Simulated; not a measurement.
Input

```yaml
crystal:
  lattice:
    - [4.5079154185, 0.0, 0.0]
    - [-2.2539577092, 3.9039692705, 0.0]
    - [0.0, 0.0, 14.6922968547]
  atoms:
    - { symbol: K, position: [1.0, 1.0, 1.0] }
    - { symbol: K, position: [1.0, 1.0, 0.5] }
    - { symbol: K, position: [0.3333333333, 0.6666666667, 0.25] }
    - { symbol: K, position: [0.6666666667, 0.3333333333, 0.75] }
hamiltonian:
  xc: lda
  pseudopotentials:
    kind: paw
    paw:
      K: "pseudopotentials/K.paw"
basis:
  ecutwfc: 420
  fft_grid_basis: typed
kpoints:
  mp_grid: { grid: [9, 9, 3], shift: [0, 0, 0] }
magnetization:
  spin_polarized: false
scf:
  occupations: { method: fermi_dirac, width: 0.1 }
  lower_state_search: "off"
output:
  stress: true
```

Output

```
Warning: the record states the generating functional pbe (its physics header spells it `PBE`), which answers neither for hamiltonian.xc's functional nor for the lda family's — results may be inconsistent (PPs are generated against a specific XC)
Engine: dft, aarch64-unknown-linux-gnu
Pseudopotentials: kind: paw
Pseudopotential: K, paw, valence charge 9, recommended cutoff 420 eV (normal) 
Functional definition: SPW92
  exchange = slater_x
  correlation = pw_c
Crystal: 4 atoms, lattice volume = 258.566 Å³
Basis set: ecut = 420 eV, 5047 PW (Γ)
Bands: 22, of which v1, the nominal top of the filled ones, is band 18 counted from 1 (17 counted from 0)
Symmetry: 24 space group operations
Space group: P63/mmc (ITA 194), of the structure as read, at distance tolerance 6.4e-5 Å
k-points: 24 of 243
Non-local potential: K, projectors of the file, l = 0: 3, l = 1: 2, l = 2: 2
PAW form: soft (Blöchl's): semilocal exchange-correlation on the pseudo side does not see the compensation charge
PAW frozen core: K, regenerated for the run's functional, and the local potential with it (the file was generated under x = pbe(κ = 0.804, μ = 0.2195149727645171), c = pbe(β = 0.06672455060314922))
PAW one-centre angular grid: K, 110 points (default); XC on 64 Gauss nodes
Initial density: superposition of atomic densities (neutral atoms: chi_scale 0, normalization atom), corrected by the library's trained network
Initial wavefunctions: pseudopotential atomic-orbital guess
Functional: x = slater, c = lda
SCF iter   1: F=—  HF=-5985.053344 eV  |F-HF|=—  |Δ(HF+E_count)|=         —  Δρ=3.40e-3  dr2=9.19e-3  ethr=1.77e-3  ⟨swp⟩=6.7  Hψ=2556  notcnv=0
SCF iter   2: F=—  HF=-5985.053153 eV  |F-HF|=—  |Δ(HF+E_count)|=   1.91e-4  Δρ=1.86e-3  dr2=3.11e-3  ethr=2.55e-5  ⟨swp⟩=1.4  Hψ=736  notcnv=0
SCF iter   3: F=—  HF=-5985.053018 eV  |F-HF|=—  |Δ(HF+E_count)|=   1.36e-4  Δρ=1.56e-4  dr2=7.90e-5  ethr=8.64e-6  ⟨swp⟩=1.8  Hψ=577  notcnv=0
SCF iter   4: F=—  HF=-5985.053127 eV  |F-HF|=—  |Δ(HF+E_count)|=   1.09e-4  Δρ=4.82e-5  dr2=1.35e-5  ethr=2.19e-7  ⟨swp⟩=1.9  Hψ=614  notcnv=0
SCF iter   5: F=—  HF=-5985.053130 eV  |F-HF|=—  |Δ(HF+E_count)|=   3.51e-6  Δρ=1.56e-5  dr2=1.08e-6  ethr=3.74e-8  ⟨swp⟩=1.9  Hψ=587  notcnv=0
SCF iter   6: F=-5985.053131 eV  HF=-5985.053131 eV  |F-HF|=1.84e-8  |Δ(HF+E_count)|=   2.61e-7  Δρ=2.89e-6  dr2=4.65e-8  ethr=2.78e-10  ⟨swp⟩=3.0  Hψ=1996  notcnv=0
SCF 1 converged in 6 iterations: F = -5985.053131 eV  dr2 = 4.65e-8
SCF converged after 6 iterations
Free energy (F): -5985.053131 eV
Harris-Foulkes:  -5985.053131 eV  (|F-HF|=1.84e-8)
Internal energy: -5984.953404 eV  (E = F + TS)
E sigma→0 (E₀):  -5985.003267 eV
Entropy (-TS):   -0.099726 eV (-24.932 meV/atom)
Fermi energy:    2.123253 eV
--- Per-component energies (eV) ---
  E_band       = -552.815513
  E_kinetic    = 1007.701487
  E_local      = -2907.471105  (includes V_loc(G=0)·N_el)
  E_nonlocal   = 63.164350
  E_hartree    = 1026.149902
  E_xc         = -525.785344
  E_vxc        = -646.119987  (∫ρ·V_xc dr)
  E_paw        = -2970.964056  (= ΣΔE_a)
  E_vpaw       = -122.387461  (= ΣTr[D̂ρ^β])
  E_aug_tail   = -0.000013  (compensation charges beyond the density's cutoff)
  E_ewald      = -1678.778627
  E_core_change = 1.030000  (= ΣΔE_core)
  E_smearing   = -0.099726  (= −TS)
  E_closure    = -0.000000  (closes the sum)
  Σ components = -5985.053131   (vs F -5985.053131, Δ=0.00e0)
--- Stress (GPa, compression-positive) ---
       -0.037807       0.000000       0.000000
        0.000000      -0.037807      -0.000000
        0.000000      -0.000000       0.040154
  P = ⅓ Tr σ = -0.0118 GPa (-0.118 kbar)
```

Timing: the run behind this (4 atoms in its input) took 2.7 s on 2 threads (processor not recorded). The program was a development build.
